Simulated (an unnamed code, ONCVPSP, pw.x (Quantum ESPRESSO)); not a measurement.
Equation-of-state test of one ONCV potential (protactinium)

```
Element                 : Pa (Z = 91)
Generator               : ONCVPSP 4.0.1
Type                    : optimised norm-conserving Vanderbilt (ONCV)
Functional              : PBE
Relativity              : scalar-relativistic
Frozen core             : [Xe] 4f14 5d10
Valence charge          : 13
Reference configuration : 5f2 6s2 6p6 6d1 7s2
Partial waves           : 6s+7s: rc 2.15 bohr, ncon 3, nbas 6, qcut 4.4 1/bohr, 2 projectors; 6p: rc 2.95 bohr, ncon 4, nbas 7, qcut 5 1/bohr, 2 projectors, debl 2.8 Ha; 6d: rc 4.00 bohr, ncon 4, nbas 9, qcut 3.7 1/bohr, 2 projectors, debl 4 Ha; 5f: rc 1.55 bohr, ncon 3, nbas 7, qcut 11.4 1/bohr, 1 projector
Local potential         : polynomial inside 1.15 bohr (lpopt 2, dvloc0 1 Ha)
Core correction         : none
```

Atomic tests: cutoffs needed: 45 Ha and 51 Ha (the cutoffs (Ha) at which the residual kinetic energy of the hardest occupied pseudo-wave falls to 1 and 0.1 mHa per electron); ghost test: no bound ghost flagged; GHOST(+) flagged for s at 3.8 eV, p at 82.3 eV; configuration tests: 1 of 4 tests not solved or not reliable.

Crystal test: bcc Pa in pw.x 7.5, no spin, 13³ k-points, Fermi–Dirac smearing 0.01 Ry, cutoffs 120/480 Ry. The reference is all-electron LAPW (unnamed code) with the same functional, mesh and smearing; V0 and B0 come from Birch–Murnaghan fits to the pressures at five volumes. Errors are pseudo minus all-electron; Δ is the rms difference of the E(V) curves that follow from these fits, minima aligned, over ±6 % about the mean V0. Mesh and smearing are coarse, so the numbers serve the comparison and aren't converged zero-temperature values; the lattice is a test structure that the element need not adopt.

| V (Å³/atom) | P all-electron (GPa) | P pseudo (GPa) |
| --- | --- | --- |
| 23.947 | 4.08 | 3.76 |
| 24.577 | 1.51 | 1.25 |
| 25.207 | -0.78 | -0.98 |
| 25.837 | -2.81 | -2.97 |
| 26.467 | -4.60 | -4.73 |

All-electron: a0 = 3.683 Å (V0 = 24.98 Å³/atom), B0 = 88.9 GPa.

Pseudopotential: mean pressure error (GPa): -0.21; a0 (Å): 3.680; a0 error (%): -0.08; B0 error (%): -1.4; Δ (meV/atom): 1.3. The largest radius (4.00 bohr) exceeds half the bond length (3.02 bohr), so the spheres overlap, which is one possible source of error among others. The generator flags a localised state at positive energy (s at 4 eV). Atomic configuration tests: 1 of 4 tests not solved or not reliable.

Task: At the middle volume, how do free energy and pressure move when the wave cutoff is lowered (ecutrho kept at four times it)?

Result:

```
cutoff (Ry)  shift of F (meV/atom)  shift of P (GPa)
         72                 +282.9             -9.13
         96                  +10.4             -0.68
```

Input at the middle volume:

```
&control
  calculation='scf', prefix='x', pseudo_dir='./', outdir='./tmp', tstress=.true., disk_io='none'
/
&system
  ibrav=0, nat=1, ntyp=1, ecutwfc=120, ecutrho=480, nbnd=14,
  occupations='smearing', smearing='fd', degauss=0.01
/
&electrons
  conv_thr=1e-09, mixing_beta=0.4, electron_maxstep=70
/
ATOMIC_SPECIES
Pa 1.0 Pa.UPF
CELL_PARAMETERS angstrom
  -1.84708575 1.84708575 1.84708575
  1.84708575 -1.84708575 1.84708575
  1.84708575 1.84708575 -1.84708575
ATOMIC_POSITIONS crystal
Pa 0.0000 0.0000 0.0000
K_POINTS automatic
13 13 13 0 0 0
```

```bash
pw.x < Pa.scf.in > Pa.scf.out
```

Lines of the output:

```
Message from routine setup:
     using ibrav=0 with symmetry is DISCOURAGED, use correct ibrav instead
     lattice parameter (alat)  =       6.0457  a.u.
     unit-cell volume          =     170.1053 (a.u.)^3
     number of electrons       =        13.00
     number of Kohn-Sham states=           14
     kinetic-energy cutoff     =     120.0000  Ry
     charge density cutoff     =     480.0000  Ry
     scf convergence threshold =      1.0E-09
     Exchange-correlation= PBE
     number of k points=    84  Fermi-Dirac smearing, width (Ry)=  0.0100
     iteration #  1     ecut=   120.00 Ry     beta= 0.40
     total energy              =     -87.30442990 Ry
     estimated scf accuracy    <       0.48512127 Ry
     iteration #  2     ecut=   120.00 Ry     beta= 0.40
     total energy              =     -87.37502897 Ry
     estimated scf accuracy    <       0.00431669 Ry
     iteration #  3     ecut=   120.00 Ry     beta= 0.40
     c_bands:  1 eigenvalues not converged
     total energy              =     -87.37911249 Ry
     estimated scf accuracy    <       0.00308219 Ry
     iteration #  4     ecut=   120.00 Ry     beta= 0.40
     total energy              =     -87.37975000 Ry
     estimated scf accuracy    <       0.00199484 Ry
     iteration #  5     ecut=   120.00 Ry     beta= 0.40
     total energy              =     -87.38064688 Ry
     estimated scf accuracy    <       0.00158962 Ry
     iteration #  6     ecut=   120.00 Ry     beta= 0.40
     total energy              =     -87.38077844 Ry
     estimated scf accuracy    <       0.00015725 Ry
     iteration #  7     ecut=   120.00 Ry     beta= 0.40
     c_bands:  1 eigenvalues not converged
     c_bands:  1 eigenvalues not converged
     c_bands:  1 eigenvalues not converged
     c_bands:  1 eigenvalues not converged
     total energy              =     -87.38086144 Ry
     estimated scf accuracy    <       0.00001899 Ry
     iteration #  8     ecut=   120.00 Ry     beta= 0.40
     total energy              =     -87.38090085 Ry
     estimated scf accuracy    <       0.00001957 Ry
     iteration #  9     ecut=   120.00 Ry     beta= 0.40
     c_bands:  1 eigenvalues not converged
     c_bands:  1 eigenvalues not converged
     c_bands:  1 eigenvalues not converged
     total energy              =     -87.38094800 Ry
     estimated scf accuracy    <       0.00000716 Ry
     iteration # 10     ecut=   120.00 Ry     beta= 0.40
     total energy              =     -87.38095048 Ry
     estimated scf accuracy    <       0.00000262 Ry
     iteration # 11     ecut=   120.00 Ry     beta= 0.40
     [... 2 repeated lines left out ...]
     total energy              =     -87.38096631 Ry
     estimated scf accuracy    <       0.00000041 Ry
     iteration # 12     ecut=   120.00 Ry     beta= 0.40
     total energy              =     -87.38096638 Ry
     estimated scf accuracy    <       0.00000015 Ry
     iteration # 13     ecut=   120.00 Ry     beta= 0.40
     total energy              =     -87.38096700 Ry
     estimated scf accuracy    <          1.3E-09 Ry
     iteration # 14     ecut=   120.00 Ry     beta= 0.40
     total energy              =     -87.38096701 Ry
     estimated scf accuracy    <          1.8E-09 Ry
     iteration # 15     ecut=   120.00 Ry     beta= 0.40
     the Fermi energy is    19.7811 ev
!    total energy              =     -87.38096701 Ry
     estimated scf accuracy    <          2.7E-10 Ry
     smearing contrib. (-TS)   =      -0.01253804 Ry
     The total energy is F=E-TS. E is the sum of the following terms:
     one-electron contribution =       4.88285581 Ry
     hartree contribution      =       6.87545927 Ry
     xc contribution           =     -11.02577209 Ry
     ewald contribution        =     -88.10097196 Ry
     convergence has been achieved in  15 iterations
          total   stress  (Ry/bohr**3)                   (kbar)     P=       -9.83
     Message from routine punch:
     Nothing written, as per user request (disk_io='none')
```

The run at the middle volume (84 k-points, 15 iterations) took about 86 s on one core of a shared host (AMD EPYC 7R13 Processor, 48 threads, 185 GiB, load 19).
